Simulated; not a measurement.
# Structures of ZnSb3: which is lowest?

Plane-wave DFT with scalar-relativistic PAW potentials, cutoff 420 eV, Γ-centred meshes chosen by cell and gap, Gaussian smearing with energies taken to zero width. Every cell was relaxed (cell and atoms) in a run of its own, within the symmetry of its start. Functional: PBE.

Relaxed structures (starts from databases or built by putting these elements on another compound's sites):
A. Pm-3m, 4 atoms in the computed cell, a = 4.676 Å; sites (symmetry × multiplicity) Zn m-3m × 1, Sb 4/mm.m × 3; start: built
B. R-3c, 8 atoms in the computed cell, a = 6.944 Å, c = 14.855 Å; sites (symmetry × multiplicity) Zn -3. × 6, Sb .2 × 18; start: built
C. Fm-3m, 4 atoms in the computed cell, a = 7.388 Å; sites (symmetry × multiplicity) Zn m-3m × 4, Sb -43m × 8 + m-3m × 4; start: built

Rank them by energy. Could pressure change the order?

```tsv
structure	group	E − E(lowest) (meV/atom)	V (Å³/atom)	gap on mesh (eV)
B	R-3c	0.0	25.85	0.00
C	Fm-3m	78	25.20	0.00
A	Pm-3m	101	25.56	0.00
```

B is lowest, 78 meV/atom under C. The two lowest differ in volume by under 3 %, too little for a first-order estimate of what pressure does to that pair (other pairs aren't weighed here); with rigid cells even 3 % in favour of the higher one would need about 16 GPa. Other structures may lie lower than all of these, and vibrations aren't counted.

Spin-orbit coupling is left out, which matters for the bands of heavy elements.

Timing: 3 timed runs behind this (PBE cell relaxation; inputs of 4 to 8 atoms) took 24 s to 10 min of wall time each, on one thread of Intel Xeon 6975P-C (Granite Rapids). Launch command: `dft run input.yaml --threads 1 --pin off --max-ram 2560MiB --backend cpu --events-out ev --progress --plain --runs-dir out`. The hosts were shared with other jobs. The program was a development build.
